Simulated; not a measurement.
Input, command and steps of a relaxation.

```yaml
crystal:
  lattice:
    - [5.0428292495, 0.0, 0.0]
    - [-2.5214146248, 4.367218237, 0.0]
    - [0.0, 0.0, 3.070668906]
  atoms:
    - { symbol: Rb, position: [0.0, 0.0, 0.0] }
    - { symbol: H, position: [0.5, 0.0, 0.5] }
    - { symbol: H, position: [0.5, 0.5, 0.5] }
    - { symbol: H, position: [0.0, 0.5, 0.5] }
    - { symbol: O, position: [0.3333333333, 0.6666666667, 0.0] }
    - { symbol: O, position: [0.6666666667, 0.3333333333, 0.0] }
basis:
  ecutwfc: 420
kpoints:
  mp_grid: { grid: [6, 6, 6] }
hamiltonian:
  xc: pbe
scf:
  occupations: { method: gaussian, width: 0.1 }
  lower_state_search: "off"
output:
  forces: true
  stress: true
  eigenvalues: true
relax:
  adjacent_minimum: "off"
  f_tol: 0.04
  max_steps: 70
  cell: { stress_tol: 0.4 }
```

```bash
dft run input.yaml --threads 1 --pin off --max-ram 2560MiB --backend cpu --events-out ev --progress --plain --runs-dir out
```

The calculation used DFT PBE, scalar-relativistic, plane waves, PAW.

Of 8 frames 8 are shown, positions in Å and forces in eV/Å; the SCF threshold varies from step to step. Steps run on the plane waves of an earlier cell, with a Pulay correction in the pressure. The basis is chosen afresh for the last frame, the zero of the energies, and at times for earlier ones too; energy and pressure can step there, also at an unchanged geometry. Here that happened at step 6 (2 meV/atom, -0.5 GPa); frames between the last choice of the basis and such a step carry an error that grows, as the cell changes, to that size.

```xyz
6
Lattice="5.0428 0.0000 0.0000 -2.5214 4.3672 0.0000 0.0000 0.0000 3.0707" Properties=species:S:1:pos:R:3:forces:R:3 pbc="T T T" step=1 free_energy_over_end_meV_per_atom=141.78 pressure_GPa=-10.62
Rb    0.0000    0.0000    0.0000    0.0000    0.0000    0.0000
H     2.5214    0.0000    1.5353    0.0000    0.0000    0.0000
H     1.2607    2.1836    1.5353    0.0000    0.0000    0.0000
H    -1.2607    2.1836    1.5353    0.0000    0.0000    0.0000
O     0.0000    2.9115    0.0000    0.0000    0.0000    0.0000
O     2.5214    1.4557    0.0000    0.0000    0.0000    0.0000
6
Lattice="4.9755 0.0000 0.0000 -2.4878 4.3089 0.0000 0.0000 0.0000 2.9206" Properties=species:S:1:pos:R:3:forces:R:3 pbc="T T T" step=2 free_energy_over_end_meV_per_atom=67.74 pressure_GPa=-8.67
Rb    0.0000    0.0000    0.0000    0.0000    0.0000    0.0000
H     2.4878    0.0000    1.4603    0.0000    0.0000    0.0000
H     1.2439    2.1545    1.4603    0.0000    0.0000    0.0000
H    -1.2439    2.1545    1.4603    0.0000    0.0000    0.0000
O     0.0000    2.8726    0.0000    0.0000    0.0000    0.0000
O     2.4878    1.4363    0.0000    0.0000    0.0000    0.0000
6
Lattice="4.8974 0.0000 0.0000 -2.4487 4.2413 0.0000 0.0000 0.0000 2.7709" Properties=species:S:1:pos:R:3:forces:R:3 pbc="T T T" step=3 free_energy_over_end_meV_per_atom=14.99 pressure_GPa=-5.18
Rb    0.0000    0.0000    0.0000    0.0000    0.0000    0.0000
H     2.4487    0.0000    1.3854    0.0000    0.0000    0.0000
H     1.2244    2.1206    1.3854    0.0000    0.0000    0.0000
H    -1.2244    2.1206    1.3854    0.0000    0.0000    0.0000
O     0.0000    2.8275    0.0000    0.0000    0.0000    0.0000
O     2.4487    1.4138    0.0000    0.0000    0.0000    0.0000
6
Lattice="4.7399 0.0000 0.0000 -2.3700 4.1049 0.0000 0.0000 0.0000 2.6211" Properties=species:S:1:pos:R:3:forces:R:3 pbc="T T T" step=4 free_energy_over_end_meV_per_atom=0.54 pressure_GPa=3.57
Rb    0.0000    0.0000    0.0000    0.0000    0.0000    0.0000
H     2.3700    0.0000    1.3106    0.0000    0.0000    0.0000
H     1.1850    2.0524    1.3106    0.0000    0.0000    0.0000
H    -1.1850    2.0524    1.3106    0.0000    0.0000    0.0000
O     0.0000    2.7366    0.0000    0.0000    0.0000    0.0000
O     2.3700    1.3683    0.0000    0.0000    0.0000    0.0000
6
Lattice="4.8046 0.0000 0.0000 -2.4023 4.1609 0.0000 0.0000 0.0000 2.6629" Properties=species:S:1:pos:R:3:forces:R:3 pbc="T T T" step=5 free_energy_over_end_meV_per_atom=-2.15 pressure_GPa=-0.09
Rb    0.0000    0.0000    0.0000    0.0000    0.0000    0.0000
H     2.4023    0.0000    1.3315    0.0000    0.0000    0.0000
H     1.2011    2.0804    1.3315    0.0000    0.0000    0.0000
H    -1.2011    2.0804    1.3315    0.0000    0.0000    0.0000
O     0.0000    2.7739    0.0000    0.0000    0.0000    0.0000
O     2.4023    1.3870    0.0000    0.0000    0.0000    0.0000
6
Lattice="4.8046 0.0000 0.0000 -2.4023 4.1609 0.0000 0.0000 0.0000 2.6629" Properties=species:S:1:pos:R:3:forces:R:3 pbc="T T T" step=6 free_energy_over_end_meV_per_atom=0.12 pressure_GPa=-0.59
Rb    0.0000    0.0000    0.0000    0.0000    0.0000    0.0000
H     2.4023    0.0000    1.3315    0.0000    0.0000    0.0000
H     1.2011    2.0804    1.3315    0.0000    0.0000    0.0000
H    -1.2011    2.0804    1.3315    0.0000    0.0000    0.0000
O     0.0000    2.7739    0.0000    0.0000    0.0000    0.0000
O     2.4023    1.3870    0.0000    0.0000    0.0000    0.0000
6
Lattice="4.7890 0.0000 0.0000 -2.3945 4.1474 0.0000 0.0000 0.0000 2.6597" Properties=species:S:1:pos:R:3:forces:R:3 pbc="T T T" step=7 free_energy_over_end_meV_per_atom=-0.24 pressure_GPa=0.02
Rb    0.0000    0.0000    0.0000    0.0000    0.0000    0.0000
H     2.3945    0.0000    1.3299    0.0000    0.0000    0.0000
H     1.1973    2.0737    1.3299    0.0000    0.0000    0.0000
H    -1.1973    2.0737    1.3299    0.0000    0.0000    0.0000
O     0.0000    2.7650    0.0000    0.0000    0.0000    0.0000
O     2.3945    1.3825    0.0000    0.0000    0.0000    0.0000
6
Lattice="4.7890 0.0000 0.0000 -2.3945 4.1474 0.0000 0.0000 0.0000 2.6597" Properties=species:S:1:pos:R:3:forces:R:3 pbc="T T T" step=8 free_energy_over_end_meV_per_atom=0.00 pressure_GPa=-0.01
Rb    0.0000    0.0000    0.0000    0.0000    0.0000    0.0000
H     2.3945    0.0000    1.3299    0.0000    0.0000    0.0000
H     1.1973    2.0737    1.3299    0.0000    0.0000    0.0000
H    -1.1973    2.0737    1.3299    0.0000    0.0000    0.0000
O     0.0000    2.7650    0.0000    0.0000    0.0000    0.0000
O     2.3945    1.3825    0.0000    0.0000    0.0000    0.0000
```

The start puts this composition into another compound's structure type, which needn't suit it. At the end the space group is P6/mmm (tolerance 0.05 Å).

Time: 19 s on 1 thread of Arm Neoverse V1 (shared host), peak memory 0.33 GiB.

The k mesh is coarse.